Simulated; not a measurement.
# Surface bands of Si(111)-(1x1)-Ag, T4 site, H below

Which states of Si(111)-(1x1)-Ag, T4 site, H below live at the surface?

Method: plane-wave DFT, PBEsol, built-in PAW, in the first sound run; inputs show where later runs differ.

### Step 1. The structure

The cell holds 12 atoms: 1 H, 10 Si and 1 Ag. Cell: a = 3.840 Å, b = 3.840 Å, c = 34.424 Å, α = 90.0°, β = 90.0°, γ = 120.0°. Vacuum lies along c.

### Step 2. Relaxation

The structure is relaxed first, because levels and dipoles at a surface follow the positions of the outer atoms.

The input, input.yaml:

```yaml
crystal:
  lattice:
    - [3.83958982, 0.0, 0.0]
    - [-1.91979491, 3.32518233, 0.0]
    - [0.0, 0.0, 34.4238008372]
  atoms:
    - { symbol: H, position: [0.0, 0.0, 0.2614470158] }
    - { symbol: Si, position: [0.0, 0.0, 0.3050215184] }
    - { symbol: Si, position: [0.66666667, 0.33333333, 0.3277892829] }
    - { symbol: Si, position: [0.66666667, 0.33333333, 0.3960925764] }
    - { symbol: Si, position: [0.33333333, 0.66666667, 0.4188603409] }
    - { symbol: Si, position: [0.33333333, 0.66666667, 0.4871636343] }
    - { symbol: Si, position: [0.0, 0.0, 0.5099313988] }
    - { symbol: Si, position: [0.0, 0.0, 0.5782346923] }
    - { symbol: Si, position: [0.66666667, 0.33333333, 0.6010024568] }
    - { symbol: Si, position: [0.66666667, 0.33333333, 0.6693057503] }
    - { symbol: Si, position: [0.33333333, 0.66666667, 0.6920735148] }
    - { symbol: Ag, position: [0.66666667, 0.33333333, 0.7385529842] }
kpoints:
  mp_grid: { grid: [12, 12, 1] }
hamiltonian:
  xc: pbesol
scf:
  occupations: { method: fermi_dirac, width: 0.1 }
  convergence: { dr2_threshold: 1.0e-08 }
efield:
  axis: 3
  dipole_correction: true
  ramp_position: 0.97
  ramp_width: 0.06
relax:
  f_tol: 0.01
  max_steps: 60
  constraints: [{ sites: [1, 2, 3, 4] }]
output:
  write_potential: true
  write_density: true
  volumetric_format: npy
```

Started as:

```sh
> dft run input.yaml --threads 4 --pin off --max-ram 6144MiB --backend cpu --events-out ev --progress --plain --runs-dir out
```

Numbers of over 12 decimals in the logs are rounded to 6 here.

Output:

```text
Engine: dft, aarch64-unknown-linux-gnu
Pseudopotentials: kind: paw
Pseudopotential: H, paw, valence charge 1, recommended cutoff 420 eV (normal), H.paw
Pseudopotential: Si, paw, valence charge 4, recommended cutoff 420 eV (normal), Si.paw
Pseudopotential: Ag, paw, valence charge 19, recommended cutoff 420 eV (normal), Ag.paw
Functional definition: PBEsol
  exchange = pbesol_x
  correlation = pbesol_c
Crystal: 12 atoms, lattice volume = 439.500 Å³
Basis set: ecut = 420 eV, 8539 PW (Γ), exchange–correlation on 54×54×480 points (8 copies of the dense FFT grid, shifted against one another)
Bands: 42, of which v1, the nominal top of the filled ones, is band 30 counted from 1 (29 counted from 0)
Symmetry: 6 space group operations
Space group: P3m1 (ITA 156), of the structure as read, at distance tolerance 7.6e-5 Å
k-points: 19 of 144 (time reversal used)
Non-local potential: H, projectors of the file, l = 0: 2, l = 1: 1
Non-local potential: Si, projectors of the file, l = 0: 2, l = 1: 2, l = 2: 2
Non-local potential: Ag, projectors of the file, l = 0: 3, l = 1: 2, l = 2: 2, l = 3: 1
PAW form: soft (Blöchl's): semilocal exchange-correlation on the pseudo side does not see the compensation charge
PAW frozen core: Si, regenerated for the run's functional, and the local potential with it (the file was generated under x = pbe(κ = 0.804, μ = 0.219515), c = pbe(β = 0.066725))
PAW frozen core: Ag, regenerated for the run's functional, and the local potential with it (the file was generated under x = pbe(κ = 0.804, μ = 0.219515), c = pbe(β = 0.066725))
PAW one-centre angular grid: H, 110 points (default); XC on 64 Gauss nodes
PAW one-centre angular grid: Si, 110 points (default); XC on 64 Gauss nodes
PAW one-centre angular grid: Ag, 590 points (default); XC on 64 Gauss nodes
Initial density: superposition of atomic densities (neutral atoms: chi_scale 0, normalization atom), corrected by the library's trained network
Initial wavefunctions: pseudopotential atomic-orbital guess
Functional: x = pbesol(κ = 0.804, μ = 0.123457), c = pbesol(β = 0.046)
SCF iter   1: F=—  HF=-13751.083442 eV  |F-HF|=—  |Δ(HF+E_count)|=         —  Δρ=3.39e-3  dr2=1.51e-1  ethr=1.77e-3  p=-0.019 e·Å  D=-7.78e-3 V/Å  ΔV_dip=0.27 eV  dr2_dipole=6.65e-2  V_vac-E_F(+/−)=4.19/3.92 eV  ⟨swp⟩=11.3  Hψ=4878  notcnv=0
efield: sawtooth ramp at fractional position 0.9700 (set: `efield.ramp_position`, or a place that a band, a saddle search or an elastic batch's reference lends), width 0.0600; the density the first Hamiltonian is built on has a dipole p = -0.019 e·Å; the dipole correction subtracts the counter field D = -7.78e-3 V/Å, which shifts the + side's vacuum level by +0.27 eV against the − side's; the planar-averaged density in the ramp window peaks in size at 2.4e-5 e/Å³
preconditioner: auto → Resta (q_TF=auto, 1.958 Å⁻¹)  ε∞=3.7  [insulator: Δε(μ)=0.621 eV  Ē_g=7.726 eV  σ=0.100 eV  W_gap=0.91  n_scr=50 (ndim 8)  ℏωp=12.8 eV  f_vac=0.448  D(μ)=0.08/eV (n_scr^D=0)  ε∞_Penn≈3.7  vacuum switching on, ρ_ref=4.3e-3 e/Å³]
SCF iter   2: F=—  HF=-13751.068003 eV  |F-HF|=—  |Δ(HF+E_count)|=   1.54e-2  Δρ=1.93e-3  dr2=1.16e-1  ethr=2.52e-4  p=0.054 e·Å  D=2.24e-2 V/Å  ΔV_dip=-0.77 eV  dr2_dipole=6.40e-2  V_vac-E_F(+/−)=3.75/4.52 eV  ⟨swp⟩=3.2  Hψ=1561  notcnv=0  defer=17
preconditioner: auto → LDOS  [insulator: Δε(μ)=0.353 eV  Ē_g=7.812 eV  σ=0.100 eV  W_gap=0.71  n_scr=50 (ndim 8)  ℏωp=12.8 eV  f_vac=0.448  D(μ)=0.21/eV (n_scr^D=2)  ε∞_Penn≈3.7  β→1.0]
SCF iter   3: F=—  HF=-13751.062298 eV  |F-HF|=—  |Δ(HF+E_count)|=   5.71e-3  Δρ=8.99e-4  dr2=4.94e-2  ethr=1.94e-4  p=0.034 e·Å  D=1.40e-2 V/Å  ΔV_dip=-0.48 eV  dr2_dipole=5.65e-4  V_vac-E_F(+/−)=4.05/4.54 eV  ⟨swp⟩=3.2  Hψ=1212  notcnv=0  defer=19
SCF iter   4: F=—  HF=-13751.059845 eV  |F-HF|=—  |Δ(HF+E_count)|=   2.45e-3  Δρ=5.88e-4  dr2=2.28e-2  ethr=8.23e-5  p=0.018 e·Å  D=7.35e-3 V/Å  ΔV_dip=-0.25 eV  dr2_dipole=1.50e-3  V_vac-E_F(+/−)=3.93/4.18 eV  ⟨swp⟩=1.6  Hψ=1089  notcnv=0  defer=10
SCF iter   5: F=—  HF=-13751.057538 eV  |F-HF|=—  |Δ(HF+E_count)|=   2.31e-3  Δρ=3.10e-4  dr2=2.54e-3  ethr=3.81e-5  p=0.026 e·Å  D=1.07e-2 V/Å  ΔV_dip=-0.37 eV  dr2_dipole=1.71e-4  V_vac-E_F(+/−)=3.96/4.33 eV  ⟨swp⟩=1.6  Hψ=848  notcnv=0  defer=9
SCF iter   6: F=—  HF=-13751.057159 eV  |F-HF|=—  |Δ(HF+E_count)|=   3.78e-4  Δρ=1.03e-4  dr2=2.02e-4  ethr=4.23e-6  p=0.030 e·Å  D=1.24e-2 V/Å  ΔV_dip=-0.43 eV  dr2_dipole=2.31e-6  V_vac-E_F(+/−)=3.95/4.38 eV  ⟨swp⟩=2.0  Hψ=1084  notcnv=0  defer=9
SCF iter   7: F=—  HF=-13751.057165 eV  |F-HF|=—  |Δ(HF+E_count)|=   5.17e-6  Δρ=4.39e-5  dr2=3.35e-5  ethr=3.36e-7  p=0.031 e·Å  D=1.26e-2 V/Å  ΔV_dip=-0.43 eV  dr2_dipole=2.64e-6  V_vac-E_F(+/−)=3.95/4.38 eV  ⟨swp⟩=2.2  Hψ=1172  notcnv=0  defer=9
SCF iter   8: F=—  HF=-13751.057185 eV  |F-HF|=—  |Δ(HF+E_count)|=   2.00e-5  Δρ=1.21e-5  dr2=6.48e-7  ethr=5.58e-8  p=0.031 e·Å  D=1.28e-2 V/Å  ΔV_dip=-0.44 eV  dr2_dipole=3.31e-9  V_vac-E_F(+/−)=3.95/4.39 eV  ⟨swp⟩=2.0  Hψ=976  notcnv=0  defer=9
SCF iter   9: F=—  HF=-13751.057231 eV  |F-HF|=—  |Δ(HF+E_count)|=   4.68e-5  Δρ=4.33e-6  dr2=2.57e-7  ethr=1.08e-9  p=0.031 e·Å  D=1.28e-2 V/Å  ΔV_dip=-0.44 eV  dr2_dipole=4.30e-10  V_vac-E_F(+/−)=3.95/4.39 eV  ⟨swp⟩=2.5  Hψ=1363  notcnv=0  defer=10
SCF iter  10: F=—  HF=-13751.057231 eV  |F-HF|=—  |Δ(HF+E_count)|=   8.29e-9  Δρ=2.30e-6  dr2=2.77e-8  ethr=4.28e-10  p=0.031 e·Å  D=1.28e-2 V/Å  ΔV_dip=-0.44 eV  dr2_dipole=3.71e-12  V_vac-E_F(+/−)=3.95/4.39 eV  ⟨swp⟩=2.0  Hψ=1046  notcnv=0  defer=10
SCF iter  11: F=-13751.057231 eV  HF=-13751.057231 eV  |F-HF|=1.42e-10  |Δ(HF+E_count)|=   1.15e-8  Δρ=6.90e-7  dr2=3.72e-9  ethr=1.67e-11  p=0.031 e·Å  D=1.28e-2 V/Å  ΔV_dip=-0.44 eV  dr2_dipole=6.50e-12  V_vac-E_F(+/−)=3.95/4.39 eV  ⟨swp⟩=10.1  Hψ=5204  notcnv=0
SCF 1 converged in 11 iterations: F = -13751.057231 eV  dr2 = 3.72e-9
  greatest PAW one-centre occupation: 1.001 electrons in one spin orbital (limit 2), on the Ag atom at site 11 (counted from 0), in its partial waves of l = 0
relax step   1: F+E_penalty+E_count = -13751.05723138 eV  Δ(F+E_penalty+E_count) = +0.000e0 eV  max|allowed force component| = 1.282e0 eV/Å  Δτ_max = 0.0000 Å  (11 SCF iters, accepted)
Initial density: handed on by an earlier stage of this run
Initial wavefunctions: those handed on with the density
iter 1 solved again at ethr=3.78e-5 eV; its pass at ethr=3.10e-3 eV (dr2=2.27e-2 eV) is discarded
[...]
SCF iter  10: F=-13751.143375 eV  HF=-13751.143375 eV  |F-HF|=4.60e-10  |Δ(HF+E_count)|=   2.44e-9  Δρ=7.50e-7  dr2=2.23e-9  ethr=1.67e-11  p=0.033 e·Å  D=1.34e-2 V/Å  ΔV_dip=-0.46 eV  dr2_dipole=2.57e-12  V_vac-E_F(+/−)=3.88/4.34 eV  ⟨swp⟩=9.3  Hψ=5018  notcnv=0
SCF 3 converged in 10 iterations: F = -13751.143375 eV  dr2 = 2.23e-9
relax step   3: F+E_penalty+E_count = -13751.14337491 eV  Δ(F+E_penalty+E_count) = -1.304e-2 eV  max|allowed force component| = 2.637e-2 eV/Å  Δτ_max = 0.0639 Å  (10 SCF iters, accepted)
[...]
relax step   4: F+E_penalty+E_count = -13751.14336919 eV  Δ(F+E_penalty+E_count) = +5.720e-6 eV  max|allowed force component| = 3.828e-2 eV/Å  Δτ_max = 0.0112 Å  (8 SCF iters, rejected (line search))
SCF iter   1: F=—  HF=-13751.143432 eV  |F-HF|=—  |Δ(HF+E_count)|=         —  Δρ=1.06e-4  dr2=1.02e-4  ethr=1.58e-6  p=0.032 e·Å  D=1.34e-2 V/Å  ΔV_dip=-0.46 eV  dr2_dipole=3.86e-6  V_vac-E_F(+/−)=3.88/4.34 eV  ⟨swp⟩=2.6  Hψ=1606  notcnv=0  defer=15
efield: sawtooth ramp at fractional position 0.9700 (set: `efield.ramp_position`, or a place that a band, a saddle search or an elastic batch's reference lends), width 0.0600; the density the first Hamiltonian is built on has a dipole p = 0.032 e·Å; the dipole correction subtracts the counter field D = 1.34e-2 V/Å, which shifts the + side's vacuum level by -0.46 eV against the − side's; the planar-averaged density in the ramp window peaks in size at 1.2e-6 e/Å³
preconditioner: auto → LDOS  [insulator: Δε(μ)=0.448 eV  Ē_g=7.698 eV  σ=0.100 eV  W_gap=0.80  n_scr=50 (ndim 8)  ℏωp=12.8 eV  f_vac=0.445  D(μ)=0.16/eV (n_scr^D=2)  ε∞_Penn≈3.8  β→1.0]
SCF iter   2: F=—  HF=-13751.143528 eV  |F-HF|=—  |Δ(HF+E_count)|=   9.69e-5  Δρ=1.30e-4  dr2=9.00e-4  ethr=1.70e-7  p=0.032 e·Å  D=1.31e-2 V/Å  ΔV_dip=-0.45 eV  dr2_dipole=6.60e-5  V_vac-E_F(+/−)=3.89/4.34 eV  ⟨swp⟩=3.1  Hψ=1576  notcnv=0  defer=15  recentre
SCF iter   3: F=—  HF=-13751.143432 eV  |F-HF|=—  |Δ(HF+E_count)|=   9.63e-5  Δρ=4.06e-5  dr2=1.09e-4  ethr=1.70e-7  p=0.033 e·Å  D=1.35e-2 V/Å  ΔV_dip=-0.47 eV  dr2_dipole=6.31e-6  V_vac-E_F(+/−)=3.87/4.34 eV  ⟨swp⟩=2.7  Hψ=1210  notcnv=0  defer=15
SCF iter   4: F=—  HF=-13751.143417 eV  |F-HF|=—  |Δ(HF+E_count)|=   1.50e-5  Δρ=1.74e-5  dr2=5.15e-6  ethr=1.70e-7  p=0.032 e·Å  D=1.33e-2 V/Å  ΔV_dip=-0.46 eV  dr2_dipole=3.51e-8  V_vac-E_F(+/−)=3.88/4.34 eV  ⟨swp⟩=2.0  Hψ=822  notcnv=0  defer=15
SCF iter   5: F=—  HF=-13751.143493 eV  |F-HF|=—  |Δ(HF+E_count)|=   7.61e-5  Δρ=6.38e-6  dr2=1.88e-6  ethr=8.58e-9  p=0.032 e·Å  D=1.33e-2 V/Å  ΔV_dip=-0.46 eV  dr2_dipole=2.65e-7  V_vac-E_F(+/−)=3.88/4.34 eV  ⟨swp⟩=2.1  Hψ=1092  notcnv=0  defer=15
SCF iter   6: F=—  HF=-13751.143493 eV  |F-HF|=—  |Δ(HF+E_count)|=   2.52e-7  Δρ=2.48e-6  dr2=4.50e-8  ethr=3.13e-9  p=0.032 e·Å  D=1.34e-2 V/Å  ΔV_dip=-0.46 eV  dr2_dipole=6.81e-9  V_vac-E_F(+/−)=3.88/4.34 eV  ⟨swp⟩=1.9  Hψ=876  notcnv=0  defer=15
SCF iter   7: F=-13751.143493 eV  HF=-13751.143493 eV  |F-HF|=5.26e-9  |Δ(HF+E_count)|=   2.15e-9  Δρ=1.18e-6  dr2=9.23e-9  ethr=1.67e-11  p=0.032 e·Å  D=1.34e-2 V/Å  ΔV_dip=-0.46 eV  dr2_dipole=1.12e-9  V_vac-E_F(+/−)=3.88/4.34 eV  ⟨swp⟩=10.1  Hψ=5301  notcnv=0
SCF 5 converged in 7 iterations: F = -13751.143493 eV  dr2 = 9.23e-9
relax step   5: F+E_penalty+E_count = -13751.14349298 eV  Δ(F+E_penalty+E_count) = -1.181e-4 eV  max|allowed force component| = 1.796e-3 eV/Å  Δτ_max = 0.0042 Å  (7 SCF iters, accepted)
NSCF: frozen V_eff on 19 k-points
the band table was solved once a step of the walk had ended and its energy, with any forces and stress, was formed, with the checks that follow a solve (4498 applications of the Hamiltonian). They found nothing against the state; the energy, forces and stress were not computed again (output.eigenvalues in the input reference)
WARN: The output density's exchange-correlation potential varies sharply where the density is thin. Do not read a vacuum level from v_tot or v_xc, or from such a field of the output density. On a cell that repeats whose density bears no net charge and no dipole along the vacuum's axis use v_es (v_loc + v_h of the components); under efield.dipole_correction with no amplitude use v_es + v_field, which holds any externa [...]
SCF converged after 7 iterations
Free energy (F): -13751.143493 eV
Harris-Foulkes:  -13751.143493 eV  (|F-HF|=5.26e-9)
Internal energy: -13751.135741 eV  (E = F + TS)
E sigma→0 (E₀):  -13751.139617 eV
Entropy (-TS):   -0.007752 eV (-0.646 meV/atom)
Fermi energy:    1.556319 eV
Dipole field:    D = 0.013399 V/Å  (p = 0.032544 e·Å, saw-weighted, corrected)
Work function:   Φ+ = 3.8811 eV   Φ− = 4.3423 eV
Levels:          The Fermi level and band energies are counted from a zero that moves with the ramp; work functions are not
--- Per-component energies (eV) ---
  E_band       = -689.171127
  E_kinetic    = 941.272070
  E_local      = -35482.416852  (includes V_loc(G=0)·N_el)
  E_nonlocal   = 345.289724
  E_hartree    = 17328.576889
  E_xc         = -736.171620
  E_vxc        = -709.923183  (∫ρ·V_xc dr)
  E_paw        = -8825.734217  (= ΣΔE_a)
  E_vpaw       = -438.560922  (= ΣTr[D̂ρ^β])
  E_aug_tail   = -0.000829  (compensation charges beyond the density's cutoff)
  E_efield     = 0.000218  (sawtooth field / dipole correction)
  E_vefield    = -1.994607  (∫n·V_field dr)
  E_ewald      = 12677.410531
  E_core_change = 0.638346  (= ΣΔE_core)
  E_smearing   = -0.007752  (= −TS)
  E_closure    = -0.000000  (closes the sum)
  Σ components = -13751.143493   (vs F -13751.143493, Δ=0.00e0)
--- Forces (eV/Å), atoms counted from 1 ---
  atom   1  H      0.00000000    -0.00000000     0.00100397
  atom   2  Si     0.00000000     0.00000000     0.17763572
  atom   3  Si     0.00000000     0.00000000    -0.14401023
  atom   4  Si     0.00000000     0.00000000    -0.04196696
  atom   5  Si     0.00000000    -0.00000000     0.00719631
  atom   6  Si     0.00000000     0.00000000    -0.00179637
  atom   7  Si     0.00000000     0.00000000     0.00095673
  atom   8  Si     0.00000000     0.00000000     0.00085437
  atom   9  Si     0.00000000     0.00000000     0.00032958
  atom  10  Si     0.00000000    -0.00000000     0.00005212
  atom  11  Si    -0.00000000     0.00000000    -0.00053145
  atom  12  Ag     0.00000000     0.00000000     0.00022846
  max |Σ_I F_I| component: 4.78e-5 eV/Å
--- Band table (eV; the first three rows and the last of 19) ---
  k-point 0: bands = [... 26 lower, 1.1059, 1.1059, 1.3664, 1.3664, 2.6151, 2.8512, 3.0762, 3.4070, ... 8 higher]
  k-point 1: bands = [... 26 lower, 0.6156, 0.8892, 0.9921, 1.2525, 2.6731, 3.3563, 3.5504, 3.6592, ... 8 higher]
  k-point 2: bands = [... 26 lower, 0.2717, 0.6391, 0.6927, 0.9656, 2.7013, 3.1305, 3.3381, 3.6762, ... 8 higher]
  k-point 18: bands = [... 26 lower, -1.1355, -1.0827, -1.0124, 0.7222, 2.4372, 2.8086, 3.3298, 3.6345, ... 8 higher]
--- Relaxed structure (5 steps of the walk, 4 accepted, 0 SCFs on fresh bases) ---
  F+E_penalty+E_count = -13751.14349298 eV   max|allowed force component| = 1.796e-3 eV/Å
  atoms:
    - { symbol: H, position: [-4.728727670670741e-17, 2.775557561562892e-17, 0.261237] }
    - { symbol: Si, position: [-4.728727670670741e-17, 2.775557561562892e-17, 0.3050215184] }
    - { symbol: Si, position: [0.666667, 0.333333, 0.3277892829] }
    - { symbol: Si, position: [0.666667, 0.333333, 0.3960925764] }
    - { symbol: Si, position: [0.333333, 0.666667, 0.4188603409] }
    - { symbol: Si, position: [0.333333, 0.666667, 0.487186] }
    - { symbol: Si, position: [-4.728727670670741e-17, 2.775557561562892e-17, 0.509977] }
    - { symbol: Si, position: [-4.728727670670741e-17, 2.775557561562892e-17, 0.578341] }
    - { symbol: Si, position: [0.666667, 0.333333, 0.600874] }
    - { symbol: Si, position: [0.666667, 0.333333, 0.669142] }
    - { symbol: Si, position: [0.333333, 0.666667, 0.695471] }
    - { symbol: Ag, position: [0.666667, 0.333333, 0.742581] }
```

Run time: 46 s. Hardware: 4 threads of Arm Neoverse V1, shared host; peak memory 0.95 GiB.

The steps of the relaxation:

```csv
step,energy less that of the first step (eV),largest force component (eV/Å)
1,0.0000,1.2818
2,-0.0731,0.4923
3,-0.0861,0.0264
4,-0.0861,0.0383
5,-0.0863,0.0018
```

Relaxation step 4 was tried and not accepted.

Forces are held to the 6 operations that the run works with; a distortion that breaks them can't arise in this run.

The atoms that moved most (Å):

```
atom     dx     dy      dz  length
Ag12  0.000  0.000   0.139   0.139
Si11  0.000  0.000   0.117   0.117
  H1  0.000  0.000  -0.007   0.007
Si10  0.000  0.000  -0.006   0.006
```

Numbers from this step:

- energy at zero smearing: -13751.1396 eV
- dipole along the normal: 0.03254 e·Å
- step between the vacuum levels: -0.4612 eV

The relaxation took 5 steps and lowered the energy by 0.086 eV; the largest force on the free atoms ends at 0.0018 eV/Å.

The gap is 0.45 eV.

(Part 1 of 3 ends here.)

[Logs are printed without paths, hosts, clocks, repeated set-up lines and the standing remarks that a program may print on its own settings, such as how far it seeks lower states.]

[Hosts, paths, dates, database ids (printed as entryN), source tags and the programs' standing remarks are cut or masked in the printed files.]

[Maps of the electrostatic potential energy from the program leave out the sawtooth potential of an applied field or a dipole correction, so their vacuum need not be flat; planar profiles and work functions include it.]
